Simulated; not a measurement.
Computed with DFT PBE, scalar-relativistic, plane waves, PAW. All cells share a 420 eV cutoff and Γ-centred k meshes spaced at most about 0.3 Å⁻¹ (about 0.25 or finer for metals, 2π included). No spin polarisation in the final relaxations.

Energies over the elements count from the elements' standard structures at the same level, with no fitted energy shifts.

A relaxed structure of Al2In3Sb5 has 33.84 Å³/atom, −0.13 eV/atom against the elements, no gap on its mesh:

```xyz
10
Lattice="2.2860 1.3198 18.6920 -2.2860 1.3198 18.6920 0.0000 -2.6396 18.6920" Properties=species:S:1:pos:R:3 pbc="T T T"
Al    0.0000    0.0000    0.0419
Al    0.0000    0.0000   44.8298
In    0.0000    0.0000   33.7085
In    0.0000    0.0000   11.1353
In    0.0000    0.0000   22.4193
Sb    0.0000    0.0000   53.4260
Sb    0.0000    0.0000   30.8519
Sb    0.0000    0.0000    8.2616
Sb    0.0000    0.0000   42.1385
Sb    0.0000    0.0000   19.5487
```

Question: Ga takes the place of In on the same sites, and the cell is relaxed. What changes?

Answer: Al2Ga3Sb5 has a = 4.398 Å, c = 53.839 Å: 30.07 Å³/atom, −0.167 eV/atom against the elements, a gap of 0.10 eV on its mesh. The volume per atom changes by -11.1 % and the formation energy by -0.04 eV/atom (from unrounded values). The gap opens. Covalent radii: In 1.42 Å, Ga 1.22 Å; electronegativities 1.78 and 1.81. The cell follows the size of the atom. Al on its first site has 4 Sb at 2.69–2.70 Å; Al on its second site is surrounded by 4 Sb at 2.69–2.70 Å; Ga on its first site has 4 Sb at 2.69–2.70 Å; Sb on its first site has 3 Al at 2.69 Å and 1 Ga at 2.70 Å; 6 more sites not described.

```cif
data_structure
_symmetry_space_group_name_H-M 'R3m:H'
_symmetry_Int_Tables_number 160
_cell_length_a 4.3983
_cell_length_b 4.3983
_cell_length_c 53.8395
_cell_angle_alpha 90.000
_cell_angle_beta 90.000
_cell_angle_gamma 120.000
_cell_volume 902.00
loop_
_atom_site_label
_atom_site_type_symbol
_atom_site_symmetry_multiplicity
_atom_site_Wyckoff_symbol
_atom_site_fract_x
_atom_site_fract_y
_atom_site_fract_z
_atom_site_occupancy
Al1 Al 3 a 0.00000 0.00000 0.00009 1
Al2 Al 3 a 0.00000 0.00000 0.20006 1
Ga1 Ga 3 a 0.33333 0.66667 0.06674 1
Ga2 Ga 3 a 0.66667 0.33333 0.13325 1
Ga3 Ga 3 a 0.33333 0.66667 0.26664 1
Sb1 Sb 3 a 0.33333 0.66667 0.01668 1
Sb2 Sb 3 a 0.66667 0.33333 0.08334 1
Sb3 Sb 3 a 0.00000 0.00000 0.14994 1
Sb4 Sb 3 a 0.33333 0.66667 0.21663 1
Sb5 Sb 3 a 0.66667 0.33333 0.28331 1
```

The two cells were relaxed from separate starts that ended on the same group and sites; neither need be the stable form of its compound. These runs have no spin–orbit coupling, which can matter for Sb. Kohn–Sham gaps at this level usually fall short of measured ones. The missing spin–orbit coupling can work the other way here. The zero gap of Al2In3Sb5 R3m may come from the functional, which often closes small gaps. Cells relaxed within their symmetry can be saddle points.

Both cells are layered zinc-blende-type mixtures of AlSb with a second III-V antimonide, so the substitution mainly swaps InSb-like for GaSb-like layers. Ga is almost the same size as Al because its filled 3d shell screens the nuclear charge poorly. The Al-Sb and Ga-Sb bonds therefore match at 2.69–2.70 Å, whereas the larger In stretches its own bonds and strains the Al layers in the shared lattice plane. The more negative formation energy of the Ga compound probably reflects stronger Ga-Sb bonds together with the loss of this mismatch.

Ga and In have nearly equal electronegativities, so a change in ionicity is an unlikely cause of the gap opening. Shorter bonds more plausibly push up the antibonding, cation-s-rich conduction-band edge. Al-rich InSb alloys are known semiconductors, so the change is better read as a gap widening than as a real metal-to-semiconductor transition; PBE probably places that s-like edge too low. The energies against the elements do not show whether either ordered cell resists separation into its binary antimonides.

Run times: of two of the runs behind this (PBE cell relaxation; inputs of 10 atoms), the shorter took 6.1 min of wall time and the longer 8.6 min, on 4 threads of Arm Neoverse V2 or Intel Xeon Platinum 8488C (Sapphire Rapids). Launch command: `dft run input.yaml --threads 4 --pin off --max-ram 8192MiB --backend cpu --events-out ev --progress --plain --runs-dir out`. The hosts were shared with other jobs. The program was a development build.
